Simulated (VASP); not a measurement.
# CaSi2 (R-3m) in VASP: further runs, part 2 of 2

VASP 6.6.1.

## Step 3: Relaxation of cell and atoms, PBEsol

This run uses another cell than the first one, of 21.94 Å³/atom, 0.977 times its volume.

Input file INCAR:

```
SYSTEM = CaSi2
ALGO = Normal ; EDIFF = 1E-7
EDIFFG = -0.005 ; ENCUT = 600
GGA = PS ; IBRION = 2
ISIF = 3 ; ISMEAR = 0
LASPH = .True. ; LCHARG = .False.
LREAL = .False. ; LWAVE = .False.
NELM = 80 ; NSW = 90
PREC = Accurate ; SIGMA = 0.03
```

Input file KPOINTS:

```
k-points
0
Gamma
  12 12 10
  0 0 0
```

Input file POSCAR:

```
CaSi2                                   
1.0
    1.9060410300      1.1004532999      5.2304147742
   -1.9060410300      1.1004532999      5.2304147742
   -0.0000000000     -2.2009066098      5.2304147742
  Ca              Si            
     1     2
Direct
     0.0000000000000000    0.0000000000000000    0.0000000000000000
     0.8022743178116689    0.8022743178116689    0.8022743178117423
     0.1977256821883309    0.1977256821883309    0.1977256821882576
```

Potentials or basis: VASP PAW PBE potentials, release 64 (Ca_sv, Si).

Started as:

```sh
$ cat potpaw_PBE.64/Ca_sv/POTCAR potpaw_PBE.64/Si/POTCAR > POTCAR
$ mpirun -np 1 vasp_std > vasp.out
```

OUTCAR:

```text
SYSTEM = CaSi2
   EDIFF = 1E-7
   EDIFFG = -0.005
   ENCUT = 600
   GGA = PS
   IBRION = 2
   ISIF = 3
   ISMEAR = 0
   LASPH = .True.
   LREAL = .False.
   NELM = 80
   NSW = 90
   PREC = Accurate

 ion  position               nearest neighbor table
   1  0.000  0.000  0.000-   2 3.06   2 3.06   3 3.06   3 3.06   2 3.06   3 3.06   3 3.10   2 3.10

   2  0.802  0.802  0.802-   3 2.41   3 2.41   3 2.41   1 3.06   1 3.06   1 3.06   1 3.10
   3  0.198  0.198  0.198-   2 2.41   2 2.41   2 2.41   1 3.06   1 3.06   1 3.06   1 3.10

  LATTYP: Found a trigonal (rhomboedric) cell.
 ALAT       =     5.6746126373
 COS(alpha) =     0.7743569067

  Lattice vectors:

 A1 = (   1.9060410300,   1.1004532999,   5.2304147742)
 A2 = (  -1.9060410300,   1.1004532999,   5.2304147742)
 A3 = (   0.0000000000,  -2.2009066098,   5.2304147742)

Analysis of symmetry for initial positions (statically):
=====================================================================
 Subroutine PRICEL returns:
 Original cell was already a primitive cell.

 Routine SETGRP: Setting up the symmetry group for a
 trigonal (rhombohedral) supercell.

 Subroutine GETGRP returns: Found 12 space group operations
 (whereof 12 operations were pure point group operations)
 out of a pool of 12 trial point group operations.

The static configuration has the point symmetry D_3d.

Analysis of symmetry for dynamics (positions and initial velocities):
=====================================================================
 Subroutine PRICEL returns:
 Original cell was already a primitive cell.

 Routine SETGRP: Setting up the symmetry group for a
 trigonal (rhombohedral) supercell.

 Subroutine GETGRP returns: Found 12 space group operations
 (whereof 12 operations were pure point group operations)
 out of a pool of 12 trial point group operations.

The dynamic configuration has the point symmetry D_3d.

[... 205 lines left out ...]

  energy  without entropy=      -14.8718494343  energy(sigma->0) =      -14.87208963

--------------------------------------- Ionic step        2  -------------------------------------------

 number of electron      18.0000000 magnetization

 Free energy of the ion-electron system (eV)
  ---------------------------------------------------
  ext. energy  EPLUGINS =         0.00000000
  ---------------------------------------------------
  free energy    TOTEN  =       -14.87234321 eV

  energy without entropy =      -14.87186244  energy(sigma->0) =      -14.87210282

 E-fermi :   5.3341     XC(G=0):  -9.5761

 val. band max:        5.3309068245   @ k =  -0.2500  -0.2500   0.2000
 cond. band min:       5.3369962977   @ k =   0.4167   0.4167   0.0000
 fundamental gap:      0.0060894731
 Fermi energy:         5.3340786074

 k-point     1 :       0.0000    0.0000    0.0000
  band No.  band energies     occupation
      1     -35.3848      2.00000
      2     -16.5314      2.00000
      3     -16.4531      2.00000
      4     -16.4531      2.00000
      5      -5.9576      2.00000
      6       1.0469      2.00000
      7       2.8868      2.00000
      8       4.3857      2.00000
      9       4.3857      2.00000
     10       7.4276      0.00000
     11       8.3004      0.00000
     12       8.3022      0.00000
     13       8.3152      0.00000
[... 354 lines left out ...]
  band No.  band energies     occupation
      1     -35.3692      2.00000
      2     -16.6037      2.00000
      3     -16.5172      2.00000
      4     -16.5015      2.00000
      5      -3.3191      2.00000
      6      -1.8952      2.00000
      7       1.5721      2.00000
      8       3.0480      2.00000
      9       3.5391      2.00000
     10       5.4336      0.00000
     11       7.7148      0.00000
     12       8.3040      0.00000
     13       8.9671      0.00000

 [... further k-points ...]

------------------------ aborting loop because EDIFF is reached ----------------------------------------

  FORCE on cell =-STRESS in cart. coord.  units (eV):
  Direction    XX          YY          ZZ          XY          YZ          ZX
  --------------------------------------------------------------------------------------
  -------------------------------------------------------------------------------------
  Total        0.0109984      0.0109984      0.0132897      0.0000000     -0.0000000      0.0000000
  in kB        0.2680272      0.2680272      0.3238652      0.0000000     -0.0000000      0.0000000
  external PRESSURE =       0.2866398 kB  Pullay stress =       0.0000000 kB

 VOLUME and BASIS-vectors are now :
 -----------------------------------------------------------------------------
  energy-cutoff  :      600.00
  volume of cell :       65.74
      direct lattice vectors                 reciprocal lattice vectors
     1.905211749  1.099974515  5.228574712     0.262438020  0.151518662  0.063752237
    -1.905211749  1.099974515  5.228574712    -0.262438020  0.151518662  0.063752237
     0.000000000 -2.199949039  5.228574712     0.000000000 -0.303037323  0.063752237

 POSITION                                       TOTAL-FORCE (eV/Angst)
 -----------------------------------------------------------------------------------
      0.00000     -2.19995      5.22857        -0.000000      0.000000     -0.000000
      0.00000     -0.00000     12.58470        -0.000000      0.000000     -0.000368
      0.00000     -0.00000      3.10103         0.000000     -0.000000      0.000368
 -----------------------------------------------------------------------------------
    total drift:                               -0.000000     -0.000000      0.000000

  FREE ENERGIE OF THE ION-ELECTRON SYSTEM (eV)
  ---------------------------------------------------
  free  energy   TOTEN  =       -14.8723432071 eV

  energy  without entropy=      -14.8718624399  energy(sigma->0) =      -14.87210282

 reached required accuracy - stopping structural energy minimisation
```

OSZICAR:

```text
N       E                     dE             d eps       ncg     rms          rms(c)
DAV:   1     0.104262206829E+03    0.10426E+03   -0.89055E+03 10166   0.139E+03
DAV:   2    -0.102945603995E+02   -0.11456E+03   -0.11166E+03 11271   0.288E+02
DAV:   3    -0.148706570706E+02   -0.45761E+01   -0.44610E+01 15730   0.512E+01
[... 15 lines left out ...]
DAV:   4    -0.148723402234E+02    0.21298E-05   -0.15290E-05 14501   0.439E-02    0.553E-03
DAV:   5    -0.148723422662E+02   -0.20428E-05   -0.18067E-06 14753   0.112E-02    0.187E-03
DAV:   6    -0.148723427454E+02   -0.47924E-06   -0.18366E-07 12727   0.217E-03    0.136E-03
DAV:   7    -0.148723431837E+02   -0.43823E-06   -0.10325E-07 10405   0.222E-03    0.252E-04
DAV:   8    -0.148723432071E+02   -0.23417E-07   -0.17793E-08  6173   0.110E-03
   2 F= -.14872343E+02 E0= -.14872103E+02  d E =-.133882E-04
```

CONTCAR:

```text
CaSi2
   1.00000000000000
     1.9052117494014169    1.0999745145238704    5.2285747119946988
    -1.9052117494014169    1.0999745145238704    5.2285747119946988
     0.0000000000000000   -2.1999490390398719    5.2285747119939581
  Ca              Si
     1     2
Direct
     0.0000000000000000    0.0000000000000000    1.0000000000000000
     0.8023024648688614    0.8023024648688614    0.8023024648689395
     0.1976975351311386    0.1976975351311386    0.1976975351310605

  0.00000000E+00  0.00000000E+00  0.00000000E+00
  0.00000000E+00  0.00000000E+00  0.00000000E+00
  0.00000000E+00  0.00000000E+00  0.00000000E+00
```

It took 14 min on 1 thread of Intel Xeon Platinum 8259CL at 2.50GHz (Skylake/Cascade Lake), shared host; peak memory 0.67 GiB.

Results:

* Free energy: -14.8723 eV
* Relaxed volume: 21.91 Å³/atom
* Relaxed cell: a = 5.673 Å, b = 5.673 Å, c = 5.673 Å, α = 39.25°, β = 39.25°, γ = 39.25°
* Space group after relaxing (to 0.05 Å): R-3m (No. 166)
* Energy gained by relaxing: 0.0 meV/atom
* Ionic steps: 2
* Pressure after relaxing: 0.0 GPa
* Band gap on the k mesh: none (metal or under the smearing width)

Final structure:
```cif
data_structure
_symmetry_space_group_name_H-M 'P 1'
_symmetry_Int_Tables_number 1
_cell_length_a 5.6725
_cell_length_b 5.6725
_cell_length_c 5.6725
_cell_angle_alpha 39.250
_cell_angle_beta 39.250
_cell_angle_gamma 39.250
_cell_volume 65.74
loop_
_atom_site_label
_atom_site_type_symbol
_atom_site_fract_x
_atom_site_fract_y
_atom_site_fract_z
_atom_site_occupancy
Ca1 Ca 0.00000 0.00000 0.00000 1
Si1 Si 0.80230 0.80230 0.80230 1
Si2 Si 0.19770 0.19770 0.19770 1
```

Caveat: the PAW data sets were made with another functional, which shifts forces and pressure a little.
